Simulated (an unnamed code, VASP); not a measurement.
**SnSe: VASP beside the unnamed code**

```
Sn Se
1.0
     3.18210    0.00000    0.00000
     0.00000    3.18210    0.00000
     0.00000    0.00000    3.18210
Sn Se
1 1
Direct
  0.50000 0.50000 0.50000
  0.00000 0.00000 0.00000
```

Measurements of this composition are mostly on another form, of space group No. 62.

Alike in both runs: task relaxation of cell and atoms; functional r2SCAN; k mesh 6 × 6 × 6; occupations gaussian, width 0.1 eV; no spin polarisation.

```csv
,VASP,unnamed code
version,VASP 6.6.1,unnamed code
potentials or method,"VASP PAW PBE potentials, release 64 (Sn_d, Se)","scalar-relativistic, plane waves, PAW"
plane-wave cutoff (eV),600,500
valence electrons in the cell,20,30
```

VASP gave:

| Item | Value |
| --- | --- |
| gap on the k mesh at the Fermi level, each at its own relaxed structure (eV) | none |
| relaxed volume (Å³/atom) | 24.60 |
| relaxed cell length with the largest relative difference (Å) | 3.664 |
| energy change over the relaxation (meV/atom) | -1057 |

**Question.** Which values does the unnamed code return?

**Answer.** gap on the k mesh at the Fermi level, each at its own relaxed structure (eV): none; relaxed volume (Å³/atom): 24.71; relaxed cell length with the largest relative difference (Å): 3.670; energy change over the relaxation (meV/atom): -1048.

A gap of «none» marks a metal or a gap that the smearing closes. The two sets of potentials don't hold the same shells in valence.

Caveats: the volume moved by over 15 % (VASP); the PAW data sets were made with another functional, which shifts forces and pressure a little (VASP).

Time and hardware:

- unnamed code: 25 s of wall time on 1 thread of an Intel Xeon at 2.5 GHz (Skylake/Cascade Lake), started by `dft run input.yaml --threads 1 --pin off --max-ram 2560MiB --backend cpu --events-out ev --progress --plain --runs-dir out`.

Each run was timed once on a shared host, so it is rough. The unnamed code's time covers its whole relaxation, of 7 steps. The unnamed code was a development build.
